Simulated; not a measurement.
Structures of AlZnAs: which is lowest?

Plane-wave DFT with scalar-relativistic PAW potentials, cutoff 420 eV, Γ-centred meshes chosen by cell and gap, Gaussian smearing with energies taken to zero width. Every cell was relaxed (cell and atoms) in a run of its own, within the symmetry of its start. Functional: PBE.

Relaxed structures (starts from databases or built by putting these elements on another compound's sites):
A. P4/nmm, 6 atoms in the computed cell, a = 3.632 Å, c = 8.835 Å; sites (symmetry × multiplicity) Al 4mm × 2, Zn -4m2 × 2, As 4mm × 2; start: built
B. P6_3mc, 6 atoms in the computed cell, a = 3.949 Å, c = 8.494 Å; sites (symmetry × multiplicity) Al 3m. × 2, Zn 3m. × 2, As 3m. × 2; start: built

Q: Rank them by energy. Could pressure change the order?

A:
| structure | group | E − E(lowest) (meV/atom) | V (Å³/atom) | gap on mesh (eV) |
| --- | --- | --- | --- | --- |
| A | P4/nmm | 0.0 | 19.43 | 0.00 |
| B | P6_3mc | 5.5 | 19.12 | 0.00 |

A is lowest, 6 meV/atom under B. The two lowest differ in volume by under 3 %, too little for a first-order estimate of what pressure does to that pair (other pairs aren't weighed here); with rigid cells even 3 % in favour of the higher one would need about 2 GPa. Other structures may lie lower than all of these, and vibrations aren't counted.

Run times: of two timed runs behind this (PBE cell relaxation; inputs of 6 atoms), the shorter needed 41 s of wall time and the longer 76 s, on one thread of Arm Neoverse V2. Launch command: `dft run input.yaml --threads 1 --pin off --max-ram 2560MiB --backend cpu --events-out ev --progress --plain --runs-dir out`. The hosts were shared, so the times are rough. The program was a development build.
